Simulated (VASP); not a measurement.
Here is a VASP 6.6.1 calculation.

The input INCAR:

```
SYSTEM = TlH
PREC = Accurate
ENCUT = 520
EDIFF = 1E-6
ISMEAR = -1
SIGMA = 0.02
LREAL = .False.
LASPH = .True.
NELM = 100
ALGO = Normal
ISIF = 2
LWAVE = .False.
LCHARG = .True.
GGA = PE
LELF = .True.
LVHAR = .True.
NBANDS = 14
```

Contents of KPOINTS:

```
regular mesh
0
Gamma
  8 8 8
  0 0 0
```

POSCAR

```
TlH
1.0
    3.3128040038      0.0000000000      0.0000000000
    0.0000000000      3.3128040038      0.0000000000
    0.0000000000      0.0000000000      3.3128040038
Tl H
1 1
Direct
    0.0000000000      0.0000000000      0.0000000000
    0.5000000000      0.5000000000      0.5000000000
```

Potentials or basis: VASP PAW PBE potentials, release 64 (Tl_d, H).

Command:

```sh
$ cat potpaw_PBE.64/Tl_d/POTCAR potpaw_PBE.64/H/POTCAR > POTCAR
$ mpirun -np 1 vasp_std > vasp.out
```

Question: What does it give for the band gap on the k mesh?

Answer: None (metal or under the smearing width).

Question: Predict the pressure.

Answer: 0.7 GPa.

Spin-orbit coupling is left out, which matters for the levels of Tl.

Time and hardware: the PBE single point behind this (2 atoms in its input) took 13 s of wall time on one MPI rank of Intel Xeon Platinum 8488C (Sapphire Rapids). The host was shared, so the time is rough.
